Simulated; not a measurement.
An ordered 4-atom cell of ZnCdSe2 on the zincblende lattice (P-4m2) at its r2SCAN geometry, run at 3 levels of theory. All values are calculated for a non-magnetic cell, which may be hypothetical.

The PBE+SOC input:
```yaml
crystal:
  lattice:
    - [4.1506023118, 0.0, 0.0]
    - [0.0, 4.1506023118, 0.0]
    - [0.0, 0.0, 5.9547740222]
  atoms:
    - { symbol: Zn, position: [0.0, 0.0, 0.0] }
    - { symbol: Se, position: [0.0, 0.5, 0.2262046866] }
    - { symbol: Cd, position: [0.5, 0.5, 0.5] }
    - { symbol: Se, position: [0.5, 0.0, 0.7737953134] }
kpoints:
  mp_grid: { grid: [6, 6, 4] }
  band_path:
    path:
      - [0.0, 0.0, 0.0]
      - [0.0, 0.5, 0.0]
      - [0.5, 0.5, 0.0]
      - [0.0, 0.0, 0.5]
      - [0.0, 0.5, 0.5]
      - [0.5, 0.5, 0.5]
    npoints: 1
hamiltonian:
  xc: pbe
scf:
  occupations: { method: fermi_dirac, width: 0.02 }
  n_extra_bands: 10
magnetization:
  noncollinear: true
  spin_orbit: true
output:
  forces: true
  stress: true
  eigenvalues: true
```

Main results, then, where recorded, the levels near the gap in eV from the Fermi energy (columns number the bands from 0), one row a point of the path (Γ, X, M, Z, R, A):
```
Crystal: 4 atoms, lattice volume = 102.586 Å³
Symmetry: 8 space group operations + 8 with time reversal
Magnetic group: BNS 115.284 (UNI 944)
```
```
Basis set: ecut = 420 eV, 1971 PW (Γ)
Bands: 74, of which v1, the nominal top of the filled ones, is band 64 counted from 1 (63 counted from 0)
k-points: 30 of 144 (time reversal used)
Free energy (F): -22517.342884 eV
Fermi energy:    7.547928 eV
--- Forces (eV/Å), atoms counted from 1 ---
  atom   1  Zn      0.00000      0.00000      0.00000
  atom   2  Se      0.00000      0.00000      0.02965
  atom   3  Cd      0.00000      0.00000      0.00000
  atom   4  Se      0.00000      0.00000    -0.02965
--- Stress (GPa, compression-positive) ---
        1.749839       0.000000       0.000000
        0.000000       1.749839       0.000000
        0.000000       0.000000       1.738014
  P = ⅓ Tr σ = 1.7459 GPa (17.459 kbar)
```
```tsv
band_58	band_59	band_60	band_61	band_62	band_63	band_64	band_65	band_66	band_67	band_68	band_69
-0.773	-0.773	-0.420	-0.420	-0.334	-0.334	0.334	0.334	2.720	2.720	3.123	3.123
-2.561	-2.561	-1.527	-1.527	-1.082	-1.082	3.119	3.119	3.665	3.665	5.243	5.243
-2.493	-2.493	-2.405	-2.405	-2.314	-2.314	2.563	2.563	2.611	2.611	2.819	2.819
-1.821	-1.821	-1.369	-1.369	-1.248	-1.248	2.820	2.820	3.198	3.198	3.641	3.641
-1.362	-1.362	-1.233	-1.233	-0.987	-0.987	1.832	1.832	1.989	1.989	5.497	5.497
-2.890	-2.890	-2.821	-2.821	-2.790	-2.790	4.492	4.492	4.822	4.822	4.827	4.827
```

With PBE+SOC the gap is 0.67 eV and direct, at Γ.

Q: In the first input these blocks are replaced (the band path and keys that only write files left aside):
```yaml
hamiltonian:
  xc: r2scan
scf:
  occupations: { method: fixed }
  n_extra_bands: 5
```
(magnetization left out)
What comes out?

A:
```
Basis set: ecut = 500 eV, 2597 PW (Γ)
Bands: 37, of which v1, the nominal top of the filled ones, is band 32 counted from 1 (31 counted from 0)
k-points: 30 of 144 (time reversal used)
Free energy (F): -22553.272265 eV
Fermi energy:    6.789406 eV
--- Forces (eV/Å), atoms counted from 1 ---
  atom   1  Zn      0.00000      0.00000      0.00000
  atom   2  Se      0.00000      0.00000      0.00052
  atom   3  Cd      0.00000      0.00000      0.00000
  atom   4  Se      0.00000      0.00000    -0.00052
--- Stress (GPa, compression-positive) ---
       -0.023684       0.000000       0.000000
        0.000000      -0.023684       0.000000
        0.000000       0.000000       0.010914
  P = ⅓ Tr σ = -0.0122 GPa (-0.122 kbar)
```
```tsv
band_29	band_30	band_31	band_32	band_33	band_34
-0.152	0.000	0.000	1.304	3.511	3.989
-2.122	-1.095	-0.632	4.066	4.633	6.134
-2.035	-2.035	-1.909	3.378	3.378	3.699
-1.444	-0.864	-0.864	3.737	4.064	4.546
-0.875	-0.821	-0.582	2.754	2.941	6.431
-2.447	-2.425	-2.425	5.475	5.610	5.610
```
With r2SCAN the gap is 1.30 eV and direct, at Γ. The mean stress is close to zero (-0.01 GPa).

PBE0. Against the first input these blocks differ (the band path and keys that only write files left aside):
```yaml
kpoints:
  mp_grid: { grid: [4, 4, 4] }
hamiltonian:
  xc: pbe0
scf:
  occupations: { method: fixed }
  n_extra_bands: 5
```
(magnetization left out)

```
Basis set: ecut = 420 eV, 1971 PW (Γ)
Bands: 37, of which v1, the nominal top of the filled ones, is band 32 counted from 1 (31 counted from 0)
k-points: 18 of 64 (time reversal used)
hybrid outer 1: dexx = +3.182e-2 eV, tail = 1.73e-4 eV
hybrid outer 2: dexx = +2.763e-6 eV, tail = 9.85e-8 eV, Δε = 4.75e-3 eV, ΔF = 4.40e-3 eV/Å
hybrid outer 3: dexx = +1.246e-9 eV, tail = 1.32e-9 eV, Δε = 1.98e-4 eV, ΔF = 6.42e-5 eV/Å
Free energy (F): -22520.517135 eV
Fermi energy:    6.137275 eV
--- Forces (eV/Å), atoms counted from 1 ---
  atom   1  Zn      0.00000      0.00000      0.00000
  atom   2  Se      0.00000      0.00000      0.08757
  atom   3  Cd      0.00000      0.00000      0.00000
  atom   4  Se      0.00000      0.00000    -0.08757
--- Stress (GPa, compression-positive) ---
        0.653500       0.000000       0.000000
        0.000000       0.653500       0.000000
        0.000000       0.000000       0.353000
  P = ⅓ Tr σ = 0.5533 GPa (5.533 kbar)
```
```tsv
band_29	band_30	band_31	band_32	band_33	band_34
-0.140	0.000	0.000	2.434	4.684	5.288
-2.288	-1.172	-0.679	5.399	5.986	7.401
-2.150	-2.150	-2.028	4.533	4.533	4.961
-1.543	-0.931	-0.931	5.062	5.310	5.769
-0.912	-0.875	-0.623	3.989	4.149	7.719
-2.625	-2.558	-2.558	6.888	6.888	6.942
```

The PBE0 gap is direct at Γ: 2.43 eV. With the atoms held, the mean pressure is +0.6 GPa (compression positive). The stress of a hybrid is loosely converged here.

Small level splittings and stresses of the hybrids carry the error of their coarser meshes.

Totals of different functionals, or with and without spin-orbit coupling, can't be compared.

Only the levels marked +SOC include spin-orbit coupling.

The meshes of the hybrids are coarse, so their gaps aren't converged to the digits shown.

Run times: 6 timed runs behind this (inputs of 4 atoms) needed 23 s to 4 min of wall time each (median 62 s), on 2 threads (processor not recorded). Among them: PBE band structure, 23 s; r2SCAN single point, 31 s; PBE relaxation, 45 s; r2SCAN relaxation, 1.9 min; PBE0 single point, 4 min. Launch command: `dft run input.yaml --threads 2 --pin off --max-ram 2211MiB --backend cpu --events-out ev --progress --plain --runs-dir out`. The times give a sense of scale, and aren't a controlled comparison. The program was a development build.
